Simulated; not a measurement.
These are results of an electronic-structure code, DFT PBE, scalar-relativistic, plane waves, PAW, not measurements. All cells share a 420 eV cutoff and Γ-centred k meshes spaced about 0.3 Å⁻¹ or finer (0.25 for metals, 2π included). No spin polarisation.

These are static total energies at zero pressure.

Two forms of BaSr2S3 were relaxed alike.

A.

```xyz
6
Lattice="2.5724 1.4852 9.4818 -2.5724 1.4852 9.4818 0.0000 -2.9704 9.4818" Properties=species:S:1:pos:R:3 pbc="T T T"
Ba    0.0000    0.0000    0.5478
Sr    0.0000    0.0000    6.8625
Sr    0.0000    0.0000   22.8873
S     0.0000    0.0000    3.7873
S     0.0000    0.0000   25.7474
S     0.0000    0.0000    9.8159
```

B.

```xyz
6
Lattice="4.3683 0.0000 0.0000 -2.1842 3.7831 0.0000 0.0000 0.0000 10.7217" Properties=species:S:1:pos:R:3 pbc="T T T"
Ba    0.0000    0.0000    0.0000
Sr    2.1842    1.2610    7.0830
Sr    0.0000    2.5220    3.6387
S     2.1842    1.2610    1.9172
S     0.0000    2.5220    8.8046
S     0.0000    0.0000    5.3609
```

Problem. Which is lower in energy, and by how much?

Solution. B is lower, by 193 meV/atom. A has space group R3m (No. 160), 36.2 Å³/atom and a gap of 2.64 eV on its mesh; B has Ba and Sr ordered on rock salt sites, space group P-3m1 (No. 164), 29.5 Å³/atom and a gap of 2.34 eV. Counting S atoms around Ba and Sr (those within 1.25 times the shortest such distance or 1.15 times the sum of covalent radii; a slash parts the counts of unlike sites), A has Ba 5, Sr 4/5 and B has Ba 6, Sr 6. The denser one is the lower, and pressure would at first widen the difference. In A, Ba is surrounded by 3 S at 2.98 Å, 2 S at 3.24–3.25 Å and 6 Sr at 4.34–4.50 Å; Sr on its first site has 5 S at 2.95–3.08 Å, 3 Sr at 4.18 Å and 3 Ba at 4.34 Å; S on its first site is surrounded by 4 Sr at 2.97–3.08 Å and 1 Ba at 3.24 Å; 3 more sites not described. In B, around Ba lie 6 S at 3.17 Å, 6 Ba at 4.37 Å and 6 Sr at 4.43 Å; Sr is surrounded by 6 S at 3.05 Å, 9 Sr at 4.27–4.37 Å and 3 Ba at 4.43 Å; S on a site of symmetry 3m is surrounded by 3 Sr at 3.05 Å and 3 Ba at 3.17 Å; 1 more site not described. Both come from trial cells of a structure search.

Kohn–Sham gaps at this level usually fall short of measured ones. With atoms moved at random, B came back. A had no clear such test and can be a saddle point.

Wall time of the runs, where recorded: PBE cell relaxation (2 runs, 6 atoms), 20 to 65 s each on one thread; PBE phonon run, 4.1 min on 3 threads. They ran on Arm Neoverse V1. Launch command of the longest: `dft run input.yaml --threads 3 --pin off --max-ram 7680MiB --backend cpu --events-out ev --progress --plain --runs-dir out`. Each time covers all that its run computed. The hosts were shared, so the times are rough. The program was a development build.
